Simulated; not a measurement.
**Polymorphs of SmO5**

The calculation used an electronic-structure code, DFT PBE, scalar-relativistic, plane waves, PAW, and for the lanthanide a 4f-in-core norm-conserving potential. All cells share a 690 eV cutoff and Γ-centred k meshes spaced at most about 0.3 Å⁻¹ (about 0.25 or finer for metals, 2π included). No spin polarisation.

The zero of energy is the elements' standard structures at the same level (O₂ as a molecule); no fitted shifts are applied.

Temperature and zero-point effects are left out. Only the structures computed here compete, so a lower one can exist. No dispersion correction is applied, so the spacing and binding between layers, chains or molecules are poorly described (P4/mmm, P6/mmm at 12.8 Å³/atom), and this can change margins and order among such cells. In P6/mmm at 12.8 Å³/atom, P-6m2, P4/mmm an odd number of valence electrons (the lanthanide is held trivalent, its 4f shell in the core) allows no gap without spin; another valence of the lanthanide, a larger cell or a magnetic state could open one. O stands nearly free of neighbours here, and without spin polarisation the energy of such atoms comes out too high.

Invented guesses were relaxed alike, and ends that match in structure were merged. ΔE counts from the first row. Coordination counts O atoms around Sm (those within 1.25 times the shortest such distance or 1.15 times the sum of covalent radii, 1.27 where that leaves under three; a plus sign parts nearer from farther groups). The ends were matched against large subsets of the Crystallography Open Database and the Materials Project, so a missing match doesn't prove that a structure is unreported.

```json
{"#": "1", "reached from": "random cell", "type and space group": "P6/mmm (No. 191)", "atoms": "6", "Å³/atom": "12.8", "coordination": "Sm 2+12", "ΔE (meV/atom)": "0", "gap on mesh (eV)": "0.00", "in databases": "no match"}
{"#": "2", "reached from": "MgHg5 type (P-6m2)", "type and space group": "P-6m2 (No. 187)", "atoms": "6", "Å³/atom": "13.9", "coordination": "Sm 8", "ΔE (meV/atom)": "605", "gap on mesh (eV)": "0.00", "in databases": "no match"}
{"#": "3", "reached from": "random cell", "type and space group": "P4/mmm (No. 123)", "atoms": "6", "Å³/atom": "32.7", "coordination": "Sm 4", "ΔE (meV/atom)": "856", "gap on mesh (eV)": "0.00", "in databases": "no match"}
{"#": "4", "reached from": "DyRh5 type (P6/mmm)", "type and space group": "P6/mmm (No. 191)", "atoms": "6", "Å³/atom": "12.8", "coordination": "Sm 6", "ΔE (meV/atom)": "894", "gap on mesh (eV)": "0.00", "in databases": "no match"}
```

The lowest: Space group P6/mmm (No. 191), hexagonal, a = 4.478 Å, c = 4.423 Å. Around Sm lie 2 O at 2.21 Å and 12 O at 2.67 Å; around O on a site of symmetry 6/mmm lie 2 Sm at 2.21 Å; O on a site of symmetry 3m is surrounded by 1 O at 1.34 Å, 3 O at 2.59 Å and 3 Sm at 2.67 Å. Its energy over the elements is −0.99 eV/atom. It lies below the elements, which doesn't yet make it stable against other compounds or structures. An observed structure of this formula, if there is one, may be missing.

```cif
data_structure
_symmetry_space_group_name_H-M 'P6/mmm'
_symmetry_Int_Tables_number 191
_cell_length_a 4.4775
_cell_length_b 4.4775
_cell_length_c 4.4230
_cell_angle_alpha 90.000
_cell_angle_beta 90.000
_cell_angle_gamma 120.000
_cell_volume 76.79
loop_
_atom_site_label
_atom_site_type_symbol
_atom_site_symmetry_multiplicity
_atom_site_Wyckoff_symbol
_atom_site_fract_x
_atom_site_fract_y
_atom_site_fract_z
_atom_site_occupancy
Sm1 Sm 1 a 0.00000 0.00000 0.00000 1
O1 O 1 b 0.00000 0.00000 0.50000 1
O2 O 4 h 0.33333 0.66667 0.15122 1
```

The second: Space group P-6m2 (No. 187), hexagonal, a = 3.919 Å, c = 6.280 Å. Sm has 8 O at 2.40–2.51 Å; O on a site of symmetry 3m is surrounded by 1 O at 1.26 Å, 3 O at 2.35 Å and 1 Sm at 2.51 Å; O on a site of symmetry -6m2 has 8 O at 2.34–2.35 Å (long against the sum of covalent radii); O on a second site of symmetry 3m has 1 O at 1.61 Å, 1 O at 2.34 Å and 3 Sm at 2.40 Å. Counting O atoms around Sm, the first has Sm 2+12 and the second has Sm 8. The first and the second both hold O–O pairs. Cells relaxed within their symmetry can be saddle points.

```
Sm O
1.0
     3.91893    0.00000    0.00000
    -1.95947    3.39390    0.00000
     0.00000    0.00000    6.27967
Sm O
1 5
Direct
  0.66667 0.33333 0.50000
  0.66667 0.33333 0.89987
  0.00000 0.00000 0.00000
  0.66667 0.33333 0.10013
  0.00000 0.00000 0.37197
  0.00000 0.00000 0.62803
```

Some types were kept out of the candidates beforehand, so the set may lack a known form.

The lanthanide is trivalent by construction, without f bands, f moments or other valences. The reference runs of the other elements, and any phases without the lanthanide, used 420 eV, which shifts energies against them by under 10 meV/atom. The lanthanide's reference is the lowest of its hcp, dhcp and fcc cells.
